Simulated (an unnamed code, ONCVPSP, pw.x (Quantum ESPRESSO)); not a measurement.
# pw.x on diamond Si: one setting changed

Potential: optimised norm-conserving Vanderbilt (ONCV), ONCVPSP 4.0.1.1 (patched build), PBE; core [Ne], reference 3s1 3p3; waves: 3s: rc 1.62 bohr, ncon 4, nbas 8, qcut 4.5 1/bohr, 2 projectors, debl 0.7 Ha; 3p: rc 2.36 bohr, ncon 4, nbas 7, qcut 3.9 1/bohr, 3 projectors, debl 3 Ha; d scattering state at 0.17 Ha: rc 2.04 bohr, ncon 5, nbas 8, qcut 4.4 1/bohr, 2 projectors, debl 2.4 Ha; local part: polynomial inside 1.56 bohr (lpopt 5, dvloc0 1 Ha); core correction: Teter function, fcfact 3.75, rcfact 1.2.

The reference run (k-mesh 8³, cutoffs 50/200 Ry, Fermi–Dirac 0.01 Ry, mixing_beta 0.4, conv_thr 1e-9, no spin) gives 0.09 GPa at 20.463 Å³/atom, where all-electron LAPW gives -0.05 GPa. This run, with its own iteration cap, changes degauss to 0, a wrong or extreme entry chosen on purpose.

```
&control
  calculation='scf', prefix='x', pseudo_dir='./', outdir='./tmp', tstress=.true., disk_io='none'
/
&system
  ibrav=0, nat=2, ntyp=1, ecutwfc=50, ecutrho=200, nbnd=11,
  occupations='smearing', smearing='fd', degauss=0
/
&electrons
  conv_thr=1e-09, mixing_beta=0.4, electron_maxstep=70
/
ATOMIC_SPECIES
Si 1.0 Si.UPF
CELL_PARAMETERS angstrom
  0.00000000 2.73520428 2.73520428
  2.73520428 0.00000000 2.73520428
  2.73520428 2.73520428 0.00000000
ATOMIC_POSITIONS crystal
Si 0.0000 0.0000 0.0000
Si 0.2500 0.2500 0.2500
K_POINTS automatic
8 8 8 0 0 0
```

```bash
pw.x < Si.scf.in > Si.scf.out
```

**Question.** How does the run end?

**Answer.** It stops with "set_occupations: smearing requires a value for gaussian broadening (degauss)".

```
Error in routine  set_occupations (1):
      smearing requires a value for gaussian broadening (degauss)
```

One of the runs behind this, made with ONCVPSP, took 4.9 s on one thread of Arm Neoverse N1. The command was `oncvpsp.x < Si.dat > Si.out`. The host was shared with other jobs, which can slow a run. Quantum ESPRESSO was version 7.5.
